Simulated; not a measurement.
## Structure search for Al₂GaP₂

Level of theory: DFT PBE, scalar-relativistic, plane waves, PAW. Settings: cutoff 420 eV, Γ-centred meshes spaced at most about 0.3 Å⁻¹, and about 0.25 Å⁻¹ or finer for metals (2π included), Gaussian smearing. No spin polarisation.

The zero of energy is the elements' standard structures at the same level; no fitted shifts are applied. The references include black phosphorus.

All energies are static (0 K, no zero-point motion). The comparison covers the computed candidates alone. Weakly bound directions are ill-defined at this level, which has no dispersion term (P-3m1, I4/mmm at 20.0 Å³/atom), and this can change margins and order among such cells. In P-3m1, I4/mmm at 20.0 Å³/atom, I4/mmm at 19.3 Å³/atom, P4mm, P4/mmm an odd number of electrons in the primitive cell allows no gap without spin; a larger cell or a magnetic state could open one. The reference form of P is held partly by dispersion forces, which this level lacks.

Invented guesses were relaxed alike, and ends that match in structure were merged. ΔE counts from the first row. Coordination counts P atoms around Al and Ga (those within 1.25 times the shortest such distance or 1.15 times the sum of covalent radii; a plus sign parts nearer from farther groups; the shortest distance is added where it is long for a bond; a slash parts the counts of unlike sites). The ends were matched against large subsets of the Crystallography Open Database and the Materials Project, so a missing match doesn't prove that a structure is unreported.

```csv
#,reached from,type and space group,atoms,Å³/atom,coordination,ΔE (meV/atom),gap on mesh (eV),in databases
1,FeH2O2 type (P-3m1),P-3m1 (No. 164),5,20.8,"Al 3+1, Ga 6 from 3.2 Å",0,0.00,no match
2,TlCu2S2 type (I4/mmm),"ThCr2Si2, I4/mmm (No. 139)",5,20.0,"Al 4, Ga 8 from 3.3 Å",76,0.00,no match
3,TmSi2Os2 type (I4/mmm),I4/mmm (No. 139),5,19.3,"Al 4, Ga 8 from 3.2 Å",186,0.00,no match
4,random cell,P4mm (No. 99),5,20.0,"Al 1/5, Ga 1",266,0.00,no match
5,random cell,P4/mmm (No. 123),5,21.7,"Al 2, Ga 4",671,0.00,no match
```

The lowest: Space group P-3m1 (No. 164), trigonal, a = 3.890 Å, c = 7.933 Å. Al is surrounded by 3 P at 2.37 Å, 1 P at 2.59 Å and 3 Al at 2.89 Å; Ga is surrounded by 6 P at 3.21 Å (long contacts); P has 3 Al at 2.37 Å, 1 Al at 2.59 Å and 3 Ga at 3.21 Å. Its energy over the elements is −0.17 eV/atom. A negative formation energy is needed for stability but isn't enough: competing phases decide. An observed structure of this formula, if there is one, may be missing.

```
CELL_PARAMETERS angstrom
3.88963 0.00000 0.00000
-1.94481 3.36851 0.00000
0.00000 0.00000 7.93322
ATOMIC_POSITIONS crystal
Al 0.33333 0.66667 0.38506
Al 0.66667 0.33333 0.61494
Ga 0.00000 0.00000 0.00000
P 0.33333 0.66667 0.71115
P 0.66667 0.33333 0.28885
```

The second: Space group I4/mmm (No. 139), tetragonal, a = 3.945 Å, c = 12.866 Å. Al has 4 P at 2.45 Å, 4 Al at 2.79 Å and 4 Ga at 3.77 Å; Ga is surrounded by 8 P at 3.30 Å and 8 Al at 3.77 Å (long contacts); around P lie 4 Al at 2.45 Å and 4 Ga at 3.30 Å. Counting P atoms around Al and Ga, the first has Al 3+1, Ga 6 from 3.2 Å and the second has Al 4, Ga 8 from 3.3 Å. Cells relaxed within their symmetry can be saddle points.

```
CELL_PARAMETERS angstrom
-1.97257 1.97257 6.43317
1.97257 -1.97257 6.43317
1.97257 1.97257 -6.43317
ATOMIC_POSITIONS crystal
Al 0.75000 0.25000 0.50000
Al 0.25000 0.75000 0.50000
Ga 0.00000 0.00000 0.00000
P 0.63747 0.63747 0.00000
P 0.36253 0.36253 0.00000
```

Some structure types and database cells were kept out of the candidates from the start, so a known form may be missing.
